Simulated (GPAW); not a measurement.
**Core-hole calculation of the P K edge in GaP (R-3m)**

How does the P K edge of GaP (R-3m) move when the bonds are compressed or stretched?

Main program and level: GPAW 26.7.0; X-ray absorption from dipole matrix elements to empty bands, plane-wave PAW LDA.

## (1) Set-up

Symmetry: R-3m, No. 166, trigonal system. Conventional cell: a = 3.886 Å, b = 3.886 Å, c = 19.292 Å, α = 90.00°, β = 90.00°, γ = 120.00°. Ga has 3 P at 2.40 Å and 1 Ga at 2.49 Å nearest. P has 1 P at 2.21 Å and 3 Ga at 2.40 Å nearest. Farther neighbours are not listed.

## (2) The field without a hole

A plain self-consistent run shows whether there is a gap, which decides the set-up of the core-hole run.

File scf.py:

```python
import numpy as np
from ase import Atoms
from ase.parallel import parprint, paropen
from gpaw import GPAW, PW, FermiDirac, Mixer, MixerDif, setup_paths
from gpaw.test import gen
setup_paths.insert(0, '.')
gen('P', name='nch1s', xcname='LDA', corehole=(1, 0, 0), write_xml=True)
from gpaw.mpi import world
world.barrier()

atoms = Atoms('Ga2P2',
    cell=[[1.94301518, 1.12180033, 6.4308101],
     [-1.94301518, 1.12180033, 6.4308101],
     [0, -2.24360067, 6.4308101]],
    scaled_positions=[[0.564628, 0.564628, 0.564628],
     [0.435372, 0.435372, 0.435372],
     [0.942611, 0.942611, 0.942611],
     [0.057389, 0.057389, 0.057389]],
    pbc=True)
atoms.calc = calc = GPAW(legacy_gpaw=True, mode=PW(430, force_complex_dtype=True), xc='LDA', setups={2: 'nch1s'},
    kpts={'size': (8, 8, 8), 'gamma': True}, occupations=FermiDirac(0.05),
    charge=0, mixer=Mixer(0.1, 5, 50), maxiter=150,
    convergence={'density': 0.0001, 'eigenstates': 1e-6}, txt='scf.txt')
energy = atoms.get_potential_energy() + calc.get_reference_energy()
ef = calc.get_fermi_level()
out = dict(energy=energy, fermi=ef, forces=atoms.get_forces().tolist())
parprint(f'all-electron energy {energy:.4f} eV, Fermi level {ef:.4f} eV')
ev = np.array([[calc.get_eigenvalues(k, s) for k in range(len(calc.get_ibz_k_points()))] for s in range(calc.get_number_of_spins())])
out['homo'], out['lumo'], out['counts'] = ev[ev < ef].max(), ev[ev > ef].min(), sorted(set((ev < ef).sum((0, 2)).tolist()))
out['filled'] = (ev[:, 0] < ef).sum(1).tolist()
import json
with paropen('out.json', 'w') as f:
    json.dump(out, f)
```

Started as:

```
$ OMP_NUM_THREADS=1 mpirun -n 4 gpaw python scf.py
```

Numbers of over 12 decimals in the logs are rounded to 6 here.

Log:

```text
Input parameters:
  convergence: {density: 0.0001,
                eigenstates: 1e-06}
  kpts: {gamma: True,
         size: (8, 8, 8)}
  maxiter: 150
  mixer: {backend: pulay,
          beta: 0.1,
          method: separate,
          nmaxold: 5,
          weight: 50}
  mode: {ecut: 430.0,
         force_complex_dtype: True,
         name: pw}
  occupations: {fixmagmom: False,
                name: fermi-dirac,
                width: 0.05}
  setups: {2: nch1s}

Initialize ...

[... PAW data sets ...]

Reference energy: -124161.323824  # eV

Spin-paired calculation

[... convergence settings ...]
Symmetries present (total): 2
  [... symmetry matrices ...]

512 k-points: 8 x 8 x 8 Monkhorst-Pack grid + [1/16,1/16,1/16]
150 k-points in the irreducible part of the Brillouin zone
       k-points in crystal coordinates                weights
   0:     0.00000000    0.00000000    0.00000000          1/512
   1:     0.00000000    0.00000000    0.12500000          2/512
   2:     0.00000000    0.00000000    0.25000000          2/512
   3:     0.00000000    0.00000000    0.37500000          2/512
   4:     0.00000000    0.00000000    0.50000000          1/512
   5:     0.12500000   -0.12500000    0.00000000          2/512
   6:     0.12500000   -0.12500000    0.12500000          4/512
   7:     0.12500000   -0.12500000    0.25000000          4/512
   8:     0.12500000   -0.12500000    0.37500000          4/512
   9:     0.12500000   -0.12500000    0.50000000          2/512
          ...
 149:     0.50000000    0.50000000    0.50000000          1/512

Wave functions: Plane wave expansion
  Cutoff energy: 430.000 eV
  Number of coefficients (min, max): 1687, 1727
  Pulay-stress correction: 0.000000 eV/Ang^3 (de/decut=0.000000)
  Using FFTW library
  Wavefunction extrapolation:
    Improved wavefunction reuse through dual PAW basis

Occupation numbers: Fermi-Dirac:
  width: 0.0500  # eV

Eigensolver
   Davidson(niter=2)

Densities:
  Coarse grid: 35*35*35 grid
  Fine grid: 70*70*70 grid
  Total Charge: 0.000000

Density mixing:
  Method: separate
  Backend: pulay
  Linear mixing parameter: 0.1
  old densities: 5
  Width of damping distribution: 1.1
  Damping of long wavelength oscillations: 50

[... Hamiltonian set-up ...]
Number of atoms: 4
Number of atomic orbitals: 16
Number of bands in calculation: 14
Number of valence electrons: 16
Bands to converge: occupied

... initialized

Initializing position-dependent things.

Density initialized from atomic densities
Creating initial wave functions:
  14 bands from LCAO basis set

       P

       Ga

       Ga

       P

Atomic positions and initial magnetic moments

Positions:
   0 Ga     0.000000   -0.000000   10.893046    ( 0.0000,  0.0000,  0.0000)
   1 Ga    -0.000000   -0.000000    8.399384    ( 0.0000,  0.0000,  0.0000)
   2 P      0.000000   -0.000000   18.185257    ( 0.0000,  0.0000,  0.0000)
   3 P     -0.000000   -0.000000    1.107173    ( 0.0000,  0.0000,  0.0000)

Unit cell:
           periodic     x           y           z      points  spacing
  1. axis:    yes    1.943015    1.121800    6.430810    35     0.0947
  2. axis:    yes   -1.943015    1.121800    6.430810    35     0.0947
  3. axis:    yes    0.000000   -2.243601    6.430810    35     0.0947

  Lengths:   6.810952   6.810952   6.810952
  Angles:   33.150942  33.150942  33.150942

Effective grid spacing dv^(1/3) = 0.1252

iter:   1   -20.428393
iter:   2   -20.389552   -1.60  -0.86
iter:   3   -20.247520   -1.68  -0.90
iter:   4   -20.214402   -3.12  -1.48
iter:   5   -20.203740   -2.62  -1.54
iter:   6   -20.202377   -3.41  -2.01
iter:   7   -20.199453c  -4.03  -2.01
iter:   8   -20.198972c  -4.39  -2.27
iter:   9   -20.198522c  -4.49  -2.45
iter:  10   -20.198523c  -5.64  -3.54
iter:  11   -20.198522c  -6.96c -3.69
iter:  12   -20.198522c  -8.04c -3.80
iter:  13   -20.198522c  -8.07c -3.91
iter:  14   -20.198522c  -7.93c -4.00
iter:  15   -20.198522c  -8.89c -5.00c

Converged after 15 iterations.

Dipole moment: (0.000000, -0.000000, -0.000000) |e|*Ang

Energy contributions relative to reference atoms: (reference = -124161.323824)

Kinetic:        +37.642642
Potential:      -33.328073
External:        +0.000000
XC:             -24.525299
Entropy (-ST):   -0.000009
Local:           +0.012212
SIC:             +0.000000
--------------------------
Free energy:    -20.198527
Extrapolated:   -20.198522

Showing only first 2 kpts
 Kpt  Band  Eigenvalues  Occupancy
  0     6      4.66200    1.99878
  0     7      4.66200    1.99878
  0     8      5.65501    0.00001
  0     9      6.03520    0.00000

  1     6      4.12435    2.00000
  1     7      4.28212    2.00000
  1     8      6.54798    0.00000
  1     9      6.79062    0.00000

Fermi level: 5.03222

Gap: 0.724 eV
Transition (v -> c):
  (s=0, k=0, n=7, [0.00, 0.00, 0.00]) -> (s=0, k=145, n=8, [0.50, 0.50, 0.00])
Direct/indirect transitions are different
Direct gap: 0.992 eV
Transition at: (s=0, k=22, n=7, [0.12, 0.12, 0.12])

Forces in eV/Ang:
  0 Ga    0.00000   -0.00000   -0.14075
  1 Ga    0.00000    0.00000    0.14075
  2 P     0.00000    0.00002   -0.01492
  3 P     0.00000   -0.00002    0.01492
Scalar-relativistic atomic LDA calculation for P (Phosphorus, Z=15)
Core hole in 1s state (1s occupation: 2.0)
450 radial gridpoints.
|------------------------------------------------|
|------------------------------------------------|
[... the atom generator's iteration count ...]

Energy contributions:
-------------------------
Kinetic:     +341.479749
XC:           -21.839194
Potential:   -660.402537
-------------------------
Total:       -340.761981

state      eigenvalue         ekin         rmax
-----------------------------------------------
1s^2.0 :   -76.281580   106.327718        0.068
2s^2.0 :    -6.362337    15.621703        0.420
2p^6.0 :    -4.575935    14.804944        0.354
3s^2.0 :    -0.515028     2.181743        1.565
3p^3.0 :    -0.205646     1.462587        1.827
-----------------------------------------------
(units: Bohr and Hartree)

Generating PAW setup
Kinetic energy of the core from tauc = 333.550059
Cutoffs:
rc(s)=1.800
rc(p)=1.800
rc(d)=1.800
rc(vbar)=1.620
rc(comp)=1.800
rc(nct)=1.800

Kinetic energy of the core states: 332.728503
Charge: 0.0
Core electrons: 10.0
Valence electrons: 5.0
Pseudo-core charge: 0.181656
Shape function alpha=3.086
Pseudo-electron charge 5.454854
state    eigenvalue         norm
--------------------------------
3s(2) :    -0.515028     1.126397
*s    :     0.484972
3p(3) :    -0.205646     1.006802
*p    :     0.794354
*d    :     0.000000
--------------------------------

Diagonalizing with gridspacing h=0.050

state   all-electron     PAW
-------------------------------
3s:      -0.515028    -0.515337
3p:      -0.205646    -0.205904
*d:                    0.038554
*f:                    0.072541
-------------------------------
all-electron energy -124181.5223 eV, Fermi level 5.0322 eV
```

Run time: 27 s. Hardware: 4 MPI ranks of Intel Xeon 6975P-C (Granite Rapids), shared host; peak memory 0.24 GiB; 1.8 min of CPU time.

The mesh shows a gap of 0.72 eV, so the hole is first treated in a charged cell, without the excited electron.

## (3) Supercell without a hole, the energy reference

The photon energy needs a difference of total energies, so the cell and mesh of the coming hole run are first run without a hole.

Changes to scf.py since step 2:

```diff
@@ -10,13 +10,21 @@
 
-atoms = Atoms('Ga2P2',
-    cell=[[1.94301518, 1.12180033, 6.4308101],
-     [-1.94301518, 1.12180033, 6.4308101],
-     [0, -2.24360067, 6.4308101]],
-    scaled_positions=[[0.564628, 0.564628, 0.564628],
-     [0.435372, 0.435372, 0.435372],
-     [0.942611, 0.942611, 0.942611],
-     [0.057389, 0.057389, 0.057389]],
+atoms = Atoms('Ga6P6',
+    cell=[[0, 6.73080201, 0],
+     [5.82904553, 3.365401, 0],
+     [-1.94301518, -1.12180033, -6.4308101]],
+    scaled_positions=[[0, 0.435372, 0.306116],
+     [0.33333333, 0.76870533, 0.306116],
+     [0.66666667, 0.10203867, 0.306116],
+     [0, 0.564628, 0.693884],
+     [0.33333333, 0.89796133, 0.693884],
+     [0.66666667, 0.23129467, 0.693884],
+     [0, 0.057389, 0.172167],
+     [0.33333333, 0.39072233, 0.172167],
+     [0.66666667, 0.72405567, 0.172167],
+     [0, 0.942611, 0.827833],
+     [0.33333333, 0.27594433, 0.827833],
+     [0.66666667, 0.60927767, 0.827833]],
     pbc=True)
-atoms.calc = calc = GPAW(legacy_gpaw=True, mode=PW(430, force_complex_dtype=True), xc='LDA', setups={2: 'nch1s'},
-    kpts={'size': (8, 8, 8), 'gamma': True}, occupations=FermiDirac(0.05),
+atoms.calc = calc = GPAW(legacy_gpaw=True, mode=PW(430, force_complex_dtype=True), xc='LDA', setups={6: 'nch1s'},
+    kpts={'size': (3, 3, 3), 'gamma': True}, occupations=FermiDirac(0.02),
     charge=0, mixer=Mixer(0.1, 5, 50), maxiter=150,
```

Log:

```text
Input parameters:
  convergence: {density: 0.0001,
                eigenstates: 1e-06}
  kpts: {gamma: True,
         size: (3, 3, 3)}
  maxiter: 150
  mixer: {backend: pulay,
          beta: 0.1,
          method: separate,
          nmaxold: 5,
          weight: 50}
  mode: {ecut: 430.0,
         force_complex_dtype: True,
         name: pw}
  occupations: {fixmagmom: False,
                name: fermi-dirac,
[...]
3s(2) :    -0.515028     1.126397
*s    :     0.484972
3p(3) :    -0.205646     1.006802
*p    :     0.794354
*d    :     0.000000
--------------------------------

Diagonalizing with gridspacing h=0.050

state   all-electron     PAW
-------------------------------
3s:      -0.515028    -0.515337
3p:      -0.205646    -0.205904
*d:                    0.038554
*f:                    0.072541
-------------------------------
all-electron energy -372544.5112 eV, Fermi level 5.1947 eV
[key lines of the parts left out:]
Converged after 15 iterations.
Dipole moment: (0.000000, 0.000000, -0.000000) |e|*Ang
Free energy:    -60.539772
Fermi level: 5.19468
```

Wall time 12 s (4 MPI ranks); peak memory 0.26 GiB.

Reference energy: -372544.511 eV with the cores included.

[end of part 1 of 4]

[Banner, clock and machine lines of the logs are left out without a mark of their own.]

[Logs are printed without paths, hosts, clocks, repeated set-up lines and the standing remarks that a program may print on its own settings, such as how far it seeks lower states.]

[Hosts, paths, dates, database ids (printed as entryN), source tags and the programs' standing remarks are cut or masked in the printed files.]

[Lists of maxima count a maximum above −3 eV only where it reaches 4 % of the highest in the window and stands out from its surroundings by 2 % of it (1.5 % where it reaches 55 %); shoulders and weaker maxima are passed over, and of the rest the first, up to two pre-edge ones and the few strongest are named.]
